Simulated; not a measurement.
A plane-wave DFT run (scalar-relativistic PAW potentials unless the input names others): input and command.

```yaml
crystal:
  lattice:
    - [5.2165961101, 0.0, 0.0]
    - [0.0, 5.2165961101, 0.0]
    - [0.0, 0.0, 5.2167088633]
  atoms:
    - { symbol: K, position: [0.5, 0.5, 0.0] }
    - { symbol: K, position: [0.5, 0.0, 0.5] }
    - { symbol: K, position: [0.0, 0.5, 0.5] }
    - { symbol: Cl, position: [0.0, 0.0, 0.0] }
    - { symbol: O, position: [0.5, 0.5, 0.5] }
basis:
  ecutwfc: 420
kpoints:
  mp_grid: { grid: [6, 6, 6] }
  KSPACING: 60
hamiltonian:
  xc: pbe
scf:
  occupations: { method: gaussian, width: 0.02 }
  max_iter: 60
output:
  forces: true
  eigenvalues: true
  stress: true
```

```bash
dft run input.yaml --threads 1 --pin off --max-ram 2560MiB --backend cpu --events-out ev --progress --plain --runs-dir out
```

Q: What will the program do with this input?

A: The program refuses it, because of a keyword of another program (kpoints.KSPACING: not typed → 60). Without that key it is accepted.

Abridged log:
```
Error: YAML parse error: error: line 16 column 3: unknown field `KSPACING`, expected one of mp_grid, list, band_path, initial_grid, further_shifts
  --> <input>:16:3
   |
14 | kpoints:
15 |   mp_grid: { grid: [6, 6, 6] }
16 |   KSPACING: 60
   |   ^ unknown field `KSPACING`, expected one of mp_grid, list, band_path, initial_grid, further_shifts
17 | hamiltonian:
18 |   xc: pbe
   |
```